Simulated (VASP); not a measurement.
The system is PrS2.

```
Pr S
1.0
     0.00000    3.23563    3.23563
     3.23563    0.00000    3.23563
     3.23563    3.23563    0.00000
Pr S
1 2
Direct
  0.00000 0.00000 0.00000
  0.25000 0.25000 0.25000
  0.75000 0.75000 0.75000
```

The cell comes from a database or a generator and needn't be the stable form of this composition.

Base run:

- Program: VASP 6.6.1
- Functional: LDA
- Potentials or basis: VASP PAW PBE potentials, release 64 (Pr, S)
- Cutoff: 520 eV
- k mesh: 5 × 5 × 5
- Occupations: gaussian, width 0.05 eV
- Spin: collinear spin, ferromagnetic start
- Starting moments: [2.0, 0.0, 0.0] μB
- Hubbard terms: Pr f U = 7 eV

Its results: pressure 0.6 GPa; site moments Pr -1.76; S +0.22 μB.

**Question.** The run is repeated on the same cell with these changes: fixed moment from none to 2 μB. What comes out?

**Answer.** Pressure 3.8 GPa; site moments Pr +1.98; S -0.04 μB.

Caveats: the magnetic or orbital state may not be the lowest; the PAW data sets were made with another functional, which shifts forces and pressure a little; the total moment is fixed, so each spin has its own Fermi level (some runs).

Of two timed runs behind this (LDA+U single point; inputs of 3 atoms), the shorter took 58 s of wall time and the longer 82 s, on one MPI rank of Intel Xeon Platinum 8559C (Emerald Rapids). Launch command: `mpirun -np 1 vasp_std > vasp.out`. The hosts were shared with other jobs, which can slow a run.
